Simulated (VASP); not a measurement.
# VASP 6.6.1 run: InP

INCAR

```
GGA = PE
LASPH = .TRUE.
LWAVE = .FALSE.
NSW = 0
NBANDS = 16
IBRION = -1
ISIF = 2
ISMEAR = -1
SIGMA = 0.02
ENCUT = 520
LREAL = .FALSE.
LCHARG = .FALSE.
NELM = 93
PREC = Normal
EDIFF = 1E-7
```

KPOINTS

```
KPOINTS created by Atomic Simulation Environment
0
Gamma
8 8 8
0 0 0
```

POSCAR

```
In P
 1.0000000000000000
     0.0480302272000000    2.9563295347000000    2.9563295347000000
     2.9563295347000000    0.0480302272000000    2.9563295347000000
     2.9563295347000000    2.9563295347000000    0.0480302272000000
 In  P
   1   1
Cartesian
  0.0082457069808597  0.0082457069808597  0.0082457069808597
  1.4819266171691405  1.4819266171691405  1.4819266171691405
```

The recommended PBE PAW datasets give the neutral cell 18 valence electrons.

Command

```
mpirun -np 1 vasp_std
```

OSZICAR

```
N       E                     dE             d eps       ncg     rms          rms(c)
DAV:   1     0.115124988517E+03    0.11512E+03   -0.84432E+03  2080   0.127E+03
DAV:   2    -0.919944475551E+00   -0.11604E+03   -0.11053E+03  2304   0.304E+02
DAV:   3    -0.859034263109E+01   -0.76704E+01   -0.76348E+01  2792   0.763E+01
DAV:   4    -0.878954602126E+01   -0.19920E+00   -0.19915E+00  2560   0.132E+01
DAV:   5    -0.879968224851E+01   -0.10136E-01   -0.10136E-01  3104   0.262E+00    0.567E+00
DAV:   6    -0.840519576389E+01    0.39449E+00   -0.62179E-01  3336   0.129E+01    0.341E+00
DAV:   7    -0.837584091789E+01    0.29355E-01   -0.16296E-01  2944   0.321E+00    0.126E+00
DAV:   8    -0.837622347406E+01   -0.38256E-03   -0.15757E-02  2608   0.148E+00    0.330E-01
DAV:   9    -0.837684019679E+01   -0.61672E-03   -0.13082E-03  2640   0.382E-01    0.155E-01
DAV:  10    -0.837698981109E+01   -0.14961E-03   -0.24961E-04  3208   0.210E-01    0.102E-01
DAV:  11    -0.837706614557E+01   -0.76334E-04   -0.11633E-04  2488   0.951E-02    0.424E-02
DAV:  12    -0.837706552371E+01    0.62186E-06   -0.80141E-06  2544   0.280E-02    0.119E-02
DAV:  13    -0.837706595491E+01   -0.43121E-06   -0.15516E-06  2664   0.615E-03    0.878E-03
DAV:  14    -0.837706608372E+01   -0.12880E-06   -0.18860E-07  2672   0.391E-03    0.264E-03
DAV:  15    -0.837706612118E+01   -0.37464E-07   -0.20330E-08  2008   0.141E-03
   1 F= -.83770661E+01 E0= -.83770661E+01  d E =-.518179E-09
```

Standard output (part)

```
POSCAR found type information on POSCAR InP
 POSCAR found :  2 types and       2 ions
 LDA part: xc-table for (Slater+PW92), standard interpolation
 POSCAR, INCAR and KPOINTS ok, starting setup
 WAVECAR not read
 entering main loop
```

From OUTCAR

```
k-points           NKPTS =     65   k-points in BZ     NKDIM =     65   number of bands    NBANDS=     16

   NELECT =      18.0000    total number of electrons

   dimension x,y,z NGX =    24 NGY =   24 NGZ =   24
   dimension x,y,z NGXF=    48 NGYF=   48 NGZF=   48

  energy-cutoff  :      520.00
  volume of cell :       50.42
      direct lattice vectors                 reciprocal lattice vectors
     0.048030227  2.956329535  2.956329535    -0.173307099  0.170536465  0.170536465
     2.956329535  0.048030227  2.956329535     0.170536465 -0.173307099  0.170536465
     2.956329535  2.956329535  0.048030227     0.170536465  0.170536465 -0.173307099

 k-points in reciprocal lattice and weights: KPOINTS created by Atomic Simulation Env
   0.00000000  0.00000000  0.00000000       0.002
   0.12500000  0.00000000  0.00000000       0.012
   0.25000000  0.00000000  0.00000000       0.012
   0.37500000  0.00000000  0.00000000       0.012
   0.50000000  0.00000000  0.00000000       0.006
   0.12500000  0.12500000 -0.00000000       0.012
   0.25000000  0.12500000  0.00000000       0.023
   0.37500000  0.12500000  0.00000000       0.023
   ...

 E-fermi :   5.5506

 k-point     1 :       0.0000    0.0000    0.0000
  band No.  band energies     occupation
      1      -9.0124      2.00000
      2      -9.0124      2.00000
      3      -9.0110      2.00000
      4      -8.8609      2.00000
      5      -8.8609      2.00000
      6      -6.3334      2.00000
      7       5.0568      2.00000
      8       5.2277      2.00000
      9       5.2277      2.00000
     10       5.8591      0.00000
     11       9.1110      0.00000
     12       9.3540      0.00000
     13       9.3540      0.00000
     14      13.7508      0.00000
     15      14.6201      0.00000
     16      14.6201      0.00000

 k-point     2 :       0.1250    0.0000    0.0000
  band No.  band energies     occupation
      1      -9.0319      2.00000
      2      -9.0047      2.00000
      3      -9.0034      2.00000
      4      -8.8613      2.00000
      5      -8.8606      2.00000
      6      -6.1528      2.00000
      7       3.6727      2.00000
      8       4.8930      2.00000
      9       5.0369      2.00000
     10       6.7794      0.00000
     11       9.4061      0.00000
     12       9.4882      0.00000
     13       9.6222      0.00000
     14      13.9145      0.00000
     15      14.0117      0.00000
     16      14.5413      0.00000

 k-point     3 :       0.2500    0.0000    0.0000
  band No.  band energies     occupation
      1      -9.0764      2.00000
      2      -8.9883      2.00000
      3      -8.9873      2.00000
      4      -8.8596      2.00000
      5      -8.8571      2.00000
      6      -5.6483      2.00000
      7       1.7771      2.00000
      8       4.5228      2.00000
      9       4.6561      2.00000
     10       6.9035      0.00000
     11       9.8643      0.00000
     12      10.0044      0.00000
     13      10.5362      0.00000
     14      13.6250      0.00000
     15      13.8567      0.00000
     16      14.2821      0.00000

 ...

  Total        0.9914209      0.9914209      0.9914209     -0.2291521     -0.2291521     -0.2291521
  in kB       31.5060518     31.5060518     31.5060518     -7.2821527     -7.2821527     -7.2821527
  external PRESSURE =      31.5060518 kB  Pullay stress =       0.0000000 kB

 POSITION                                       TOTAL-FORCE (eV/Angst)
 -----------------------------------------------------------------------------------
      0.00825      0.00825      0.00825         0.003890      0.003890      0.003890
      1.48193      1.48193      1.48193        -0.003890     -0.003890     -0.003890
 -----------------------------------------------------------------------------------
    total drift:                                0.000066      0.000066      0.000066

  FREE ENERGIE OF THE ION-ELECTRON SYSTEM (eV)
  ---------------------------------------------------
  free  energy   TOTEN  =        -8.3770661212 eV

  energy  without entropy=       -8.3770661207  energy(sigma->0) =       -8.37706612
```

It converged. Results: gap between bands v and c on the k mesh 0.63 eV; least direct gap on the k mesh 0.63 eV; pressure 3.2 GPa. Band v is the last that the valence electrons fill when counted band by band, and c is the next.

On sound settings PBE gives a gap of 0.63 eV on its mesh and a pressure of 3.1 GPa for the intended cell.

The run took about 24 s on one core of a shared host (Intel Xeon Platinum 8488C) and held 0.17 GiB at most.
